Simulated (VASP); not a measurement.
Here is a VASP 6.6.1 calculation.

File INCAR:

```
PREC     = Accurate       # precision mode
ENCUT    = 520            # plane-wave cutoff, eV
EDIFF    = 1E-6           # SCF threshold, eV
ISMEAR   = 0              # smearing method
SIGMA    = 0.05           # smearing width, eV
LREAL    = False          # projectors in reciprocal space
LASPH    = True           # aspherical terms in the spheres
NELM     = 150            # most SCF steps
ALGO     = Fast           # electronic algorithm
ISIF     = 2              # what is computed and relaxed
LWAVE    = False          # write WAVECAR
LCHARG   = True           # write CHGCAR
ISPIN    = 2              # spin polarisation
MAGMOM   = 2 0 0          # initial moments
LORBIT   = 11             # projections on sites
LMAXMIX  = 6              # l up to which the mixer works
LDAU     = True           # DFT+U
LDAUTYPE = 2            
LDAUL    = 3 -1           # shell
LDAUU    = 5 0            # U, eV
LDAUJ    = 0 0          
LDAUPRINT= 1            
GGA      = PE             # functional
LELF     = True           # ELF
LVHAR    = True         
NBANDS   = 24             # bands
```

The input KPOINTS:

```
regular mesh
0
Gamma
  5 5 5
```

The input POSCAR:

```
PrS2
1.0
    0.0000000000      3.2356275300      3.2356275300
    3.2356275300      0.0000000000      3.2356275300
    3.2356275300      3.2356275300      0.0000000000
Pr S
1 2
Direct
    0.0000000000      0.0000000000      0.0000000000
    0.2500000000      0.2500000000      0.2500000000
    0.7500000000      0.7500000000      0.7500000000
```

Potentials or basis: VASP PAW PBE potentials, release 64 (Pr, S).

Command:

```console
$ cat potpaw_PBE.64/Pr/POTCAR potpaw_PBE.64/S/POTCAR > POTCAR
$ mpirun -np 1 vasp_std > vasp.out
```

Q: Estimate the pressure.

A: 7.4 GPa.

Q: Predict the net moment.

A: 1.47 μB per cell.

Q: Predict the site moments.

A: Pr +1.83; S -0.17 μB.

Eigenvalues of the final occupation matrices:
| site | spin | trace | eigenvalues |
| --- | --- | --- | --- |
| site 1 f | 1 | 1.97 | 0.01 0.01 0.01 0.06 0.63 0.63 0.63 |
| site 1 f | 2 | 0.07 | 0.01 0.01 0.01 0.01 0.01 0.01 0.03 |

Caveat: the magnetic or orbital state may not be the lowest; spin-orbit coupling is left out, which moves the levels of the heavy elements. The state reached can hang on the start; a lower one may exist.

The PBE+U single point behind this (3 atoms in its input) took 2.8 min on one MPI rank of Intel Xeon Platinum 8559C (Emerald Rapids). The host was shared with other jobs.
